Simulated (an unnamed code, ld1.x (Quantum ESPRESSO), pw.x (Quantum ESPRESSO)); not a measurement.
# Equation-of-state test of one PAW potential (H (Z = 1))

```json
{"Element": "H", "Generator": "ld1.x (Quantum ESPRESSO) 7.5", "Type": "PAW", "Functional": "PBEsol", "Relativity": "scalar-relativistic", "Frozen core": "none", "Valence charge": "1", "Reference configuration": "1s1", "Partial waves": "1s (bound): rcut 1.05, rcutus 1.25 bohr; 1s channel at 1.05 Ry: rcut 1.05, rcutus 1.25 bohr", "Local potential": "all-electron potential smoothed inside 1.15 bohr (lloc = -1)", "Core correction": "none", "Augmentation charge": "PSQ, inside the norm-conserving radii"}
```

Atomic tests: cutoffs needed: 15 Ry and 25 Ry (the cutoffs (Ry, on a coarse ladder) from which the occupation-weighted sum of valence levels, in a spherical-Bessel basis at the reference potential, stays within 10 and 1 mRy of its value at 400 Ry); ghost test: no extra level below or beside the all-electron valence levels (s, p, d, f tested) (spherical-Bessel basis up to 400 Ry, 20 bohr box); lowest eigenvalue of the overlap operator: 0.99 (s channel).

Crystal test: fcc H in pw.x 7.5, no spin, 18³ k-points, Fermi–Dirac smearing 0.01 Ry, cutoffs 40/320 Ry. The reference is all-electron LAPW (unnamed code) with the same functional, mesh and smearing; V0 and B0 come from Birch–Murnaghan fits to the pressures at five volumes. Errors are pseudo minus all-electron; Δ is the rms difference of the E(V) curves that follow from these fits, minima aligned, over ±6 % about the mean V0. Mesh and smearing are coarse, so the numbers serve the comparison and aren't converged zero-temperature values; the lattice is a test structure that the element need not adopt.

```tsv
V (Å³/atom)	P all-electron (GPa)	P pseudo (GPa)
2.771	6.23	10.40
2.844	2.90	6.78
2.917	-0.10	3.52
2.990	-2.80	0.59
3.063	-5.23	-2.05
```

All-electron: a0 = 2.267 Å (V0 = 2.91 Å³/atom), B0 = 114.1 GPa.

Pseudopotential: mean pressure error (GPa): +3.65; a0 (Å): 2.291; a0 error (%): +1.03; B0 error (%): -1.7; Δ (meV/atom): 2.3. This is a poor potential for the solid.

Task: At the middle volume, how do free energy and pressure move when the wave cutoff is lowered (ecutrho held at 320 Ry)?

Result:

```tsv
cutoff (Ry)	shift of F (meV/atom)	shift of P (GPa)
18	+46.0	-6.77
24	+9.9	-2.11
32	+0.7	-0.26
```

The run at the middle volume (195 k-points, 4 iterations) took about 1.2 s on one core of a shared host (Neoverse-V1, 64 threads, 503 GiB, load 21).
